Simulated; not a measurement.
A crystal relaxed with r2SCAN in a plane-wave code has space group P6_3/mmc (No. 194) and a = 5.986 Å, c = 7.031 Å.

```csv
atom,site,x,y,z
Xx,2c,0.3333,0.6667,0.2500
I,2d,0.6667,0.3333,0.2500
```

r2SCAN gives a direct gap of 3.22 eV at H. With PBE the gap is 2.81 eV and direct, at H. Meshes: r2SCAN 6×6×4, PBE 6×6×4.

Q: Which element is Xx?
A. Ga
B. In
C. Tl
D. B

A: C. Xx is Tl: TlI (h-MgO type). Tl is surrounded by 5 I at 3.46–3.52 Å; I is surrounded by 5 Tl at 3.46–3.52 Å.

(Calculated; spin-unpolarised; the phase may be known or hypothetical.)

Spin-orbit coupling is left out; in compounds of Pb, Bi, Tl or Hg it can lower a gap by up to about 1 eV, split its edges or invert the bands.

Cost: 5 timed runs behind this (inputs of 4 atoms) needed 9.7 to 99 s of wall time each (median 34 s), on 2 threads (processor not recorded). The program was a development build.
